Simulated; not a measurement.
SnSe₂: a two-dimensional sheet

The cell was found from a structure generator's guess, not taken from experiment.

The calculation used an electronic-structure code, DFT PBE, scalar-relativistic, plane waves, PAW. Cutoff 420 eV; k points 12×12×1 on the computed 3-atom cell (Γ-centred); Gaussian smearing, width 0.02 eV; no spin polarisation.

Only a and b repeat, and vacuum parts the sheet from its images along c.

```cif
data_structure
_symmetry_space_group_name_H-M 'P 1'
_symmetry_Int_Tables_number 1
_cell_length_a 3.8686
_cell_length_b 3.8686
_cell_length_c 29.9370
_cell_angle_alpha 90.000
_cell_angle_beta 90.000
_cell_angle_gamma 120.000
_cell_volume 388.02
loop_
_atom_site_label
_atom_site_type_symbol
_atom_site_fract_x
_atom_site_fract_y
_atom_site_fract_z
_atom_site_occupancy
Sn1 Sn 0.00000 0.00000 0.30063 1
Se1 Se 0.66667 0.33333 0.35393 1
Se2 Se 0.33333 0.66667 0.24733 1
```

Formation energies are uncorrected and refer to the elements' standard structures at the same level. The references include grey tin.

```json
{"Layer group": "p-3m1 (No. 72)", "In-plane cell": "a = 3.869 Å, b = 3.869 Å, γ = 120.0°", "Area per atom": "4.32 Å²", "Thickness between the outermost nuclei": "3.19 Å", "Energy over the elements": "−0.338 eV/atom", "Band gap over mesh and path": "0.79 eV", "Löwdin character of the top 1 eV of the valence band": "Se 4p 96 %", "Löwdin character of the lowest 1 eV of the conduction band": "Se 4p 62 %, Sn 5s 32 %", "Bader charges (e)": "Sn1 1.24, Se2 -0.62, Se3 -0.62"}
```

Levels along Γ–M–K–Γ, in eV from a zero inside the gap, sorted by energy at each point. Points in fractions of the primitive reciprocal vectors: Γ (0.000 0.000 0.000), M (0.500 0.000 0.000), K (0.333 0.333 0.000).
```csv
point,"k (1/Å, with 2π)",band 20,band 21,band 22,band 23,band 24,band 25,band 26
Γ,0.000,-0.85,-0.85,-0.47,-0.47,1.11,2.66,4.18
-,0.134,-1.32,-1.03,-0.73,-0.41,1.41,3.00,4.05
-,0.268,-1.42,-1.37,-1.24,-0.39,1.76,3.38,4.26
-,0.402,-1.95,-1.73,-1.20,-0.44,1.62,3.56,4.90
-,0.536,-2.38,-2.06,-1.11,-0.53,1.19,3.73,5.10
-,0.670,-2.58,-2.32,-1.04,-0.62,0.77,3.76,5.01
-,0.804,-2.60,-2.48,-1.04,-0.68,0.49,3.72,4.98
M,0.938,-2.59,-2.54,-1.05,-0.70,0.40,3.70,5.04
-,1.015,-2.64,-2.60,-1.04,-0.77,0.50,3.82,5.06
-,1.092,-2.89,-2.65,-1.03,-0.94,0.74,4.13,5.11
-,1.170,-3.20,-2.76,-1.13,-1.02,1.02,4.52,4.93
-,1.247,-3.48,-2.93,-1.25,-1.02,1.24,4.80,4.82
-,1.324,-3.70,-3.16,-1.29,-1.04,1.36,4.76,4.93
-,1.402,-3.84,-3.40,-1.25,-1.09,1.41,4.79,4.95
K,1.479,-3.90,-3.52,-1.17,-1.17,1.41,4.88,4.88
-,1.634,-3.79,-3.16,-1.39,-0.97,1.44,4.61,5.08
-,1.788,-3.53,-2.60,-1.53,-0.82,1.53,4.38,5.14
-,1.943,-3.24,-2.03,-1.42,-0.80,1.66,4.31,4.88
-,2.098,-2.86,-1.57,-1.07,-0.86,1.80,4.16,4.40
-,2.252,-2.11,-1.37,-0.83,-0.69,1.84,3.75,3.98
-,2.407,-1.40,-1.21,-0.66,-0.48,1.49,3.10,4.00
Γ,2.562,-0.85,-0.85,-0.47,-0.47,1.11,2.66,4.18
```

The last run used a 12×12×1 mesh for its 3-atom cell and Gaussian smearing of 0.02 eV. Kohn–Sham gaps at this level usually fall short of measured ones. The reference form of Se is held partly by dispersion forces, which this level lacks.

Time and hardware: one of the runs behind this, the PBE single point (3 atoms in its input), took 33 s on one thread of AMD EPYC 9R45 (Zen 5), with a peak memory of 0.7 GiB. Launch command: `dft run input.yaml --threads 1 --pin off --max-ram 3072MiB --backend cpu --events-out ev --progress --plain --runs-dir out`. The host was shared with other jobs. The program was a development build.
